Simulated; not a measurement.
**Energy ranking of CaSi₃N₂ structures**

These are results of DFT PBE, scalar-relativistic, plane waves, PAW, not measurements. All cells share a 420 eV cutoff and Γ-centred k meshes spaced at most about 0.3 Å⁻¹ (about 0.25 or finer for metals, 2π included). No spin polarisation.

Energies over the elements count from the elements' standard structures at the same level (N₂ as a molecule), with no fitted energy shifts.

Temperature and zero-point effects are left out. The comparison covers the computed candidates alone. A magnetic state wasn't ruled out in cells without spin, among them P-3m1, Cmmm, P6/mmm, P6_3/mmc, P-4m2 and others.

Invented guesses were relaxed alike, and ends that match in structure were merged. ΔE counts from the first row. Coordination counts N atoms around Ca and Si (those within 1.25 times the shortest such distance or 1.15 times the sum of covalent radii; a plus sign parts nearer from farther groups; the shortest distance is added where it is long for a bond; a slash parts the counts of unlike sites). The ends were matched against large subsets of the Crystallography Open Database and the Materials Project, so a missing match doesn't prove that a structure is unreported.

```csv
#,reached from,type and space group,atoms,Å³/atom,coordination,ΔE (meV/atom),gap on mesh (eV),in databases
1,Li3SmBi2 type (P-3m1),P-3m1 (No. 164),6,11.8,"Ca 6, Si 3/6 from 3.3 Å",0,0.00,no match
2,Li2PrO3 type (Cmmm),Cmmm (No. 65),6,15.9,"Ca 8 from 3.5 Å, Si 1/4",332,0.00,no match
3,HoCo3B2 type (P6/mmm),P6/mmm (No. 191),6,12.6,"Ca 6 from 2.9 Å, Si 4 from 2.2 Å",636,0.00,no match
4,Nb2Al3Ir type (P6_3/mmc),P6_3/mmc (No. 194),12,26.2,"Ca 6+6 from 4.2 Å, Si 6 from 3.5 Å",719,0.00,no match
5,Li3MnAs2 type (P-4m2),P-4m2 (No. 115),6,15.9,"Ca 4, Si 4 from 2.2 Å/4 from 3.0 Å",911,0.00,no match
6,Eu2Si3Au type (P-6m2),P-6m2 (No. 187),6,21.9,"Ca 6 from 3.1 Å, Si 6 from 3.1 Å/6+6 from 3.7 Å",1003,0.00,no match
```

The lowest: Space group P-3m1 (No. 164), trigonal, a = 2.991 Å, c = 9.105 Å. Around Ca lie 6 N at 2.49 Å; Si on a site of symmetry 3m is surrounded by 3 N at 1.95 Å and 3 Si at 2.53 Å; Si on a site of symmetry -3m is surrounded by 6 Si at 2.53 Å; N is surrounded by 3 Si at 1.95 Å and 3 Ca at 2.49 Å. Its energy over the elements is −0.22 eV/atom. It lies below the elements, which doesn't yet make it stable against other compounds or structures. An observed structure of this formula, if there is one, may be missing.

```cif
data_structure
_symmetry_space_group_name_H-M 'P-3m1'
_symmetry_Int_Tables_number 164
_cell_length_a 2.9910
_cell_length_b 2.9910
_cell_length_c 9.1051
_cell_angle_alpha 90.000
_cell_angle_beta 90.000
_cell_angle_gamma 120.000
_cell_volume 70.54
loop_
_atom_site_label
_atom_site_type_symbol
_atom_site_symmetry_multiplicity
_atom_site_Wyckoff_symbol
_atom_site_fract_x
_atom_site_fract_y
_atom_site_fract_z
_atom_site_occupancy
Ca1 Ca 1 a 0.00000 0.00000 0.00000 1
Si1 Si 2 d 0.33333 0.66667 0.70377 1
Si2 Si 1 b 0.00000 0.00000 0.50000 1
N1 N 2 d 0.33333 0.66667 0.19713 1
```

The second: Space group Cmmm (No. 65), orthorhombic, a = 5.988 Å, b = 11.355 Å, c = 2.801 Å. Around Ca lie 2 Ca at 2.80 Å, 6 Si at 2.99–3.09 Å and 8 N at 3.51 Å; around Si on a site of symmetry mmm lie 4 N at 1.83 Å, 2 Si at 2.80 Å and 2 Ca at 2.99 Å; around Si on a site of symmetry m2m lie 1 N at 1.75 Å, 2 Si at 2.80 Å, 2 Si at 3.00 Å and 2 Ca at 3.09 Å; N is surrounded by 3 Si at 1.75–1.83 Å, 1 N at 2.36 Å, 2 N at 2.80 Å, 4 Si at 3.30–3.38 Å and 4 Ca at 3.51 Å. The shortest distance is 1.95 Å (Si–N) in the first and 1.75 Å (Si–N) in the second. The first holds Si–Si nets (shortest 2.53 Å); in the second the shortest Si–Si distance is 2.80 Å, near bonding range too. Shaken at random and relaxed again, row 1 came back. Cells without such a test can be saddle points.

```
CELL_PARAMETERS angstrom
2.99416 -5.67769 0.00000
2.99416 5.67769 0.00000
0.00000 0.00000 2.80138
ATOMIC_POSITIONS crystal
Ca 0.00000 0.00000 0.00000
Si 0.50000 0.50000 0.00000
Si 0.75746 0.24254 0.50000
Si 0.24254 0.75746 0.50000
N 0.60372 0.39628 0.50000
N 0.39628 0.60372 0.50000
```

Some structure types and database cells were kept out of the candidates from the start, so a known form may be missing.
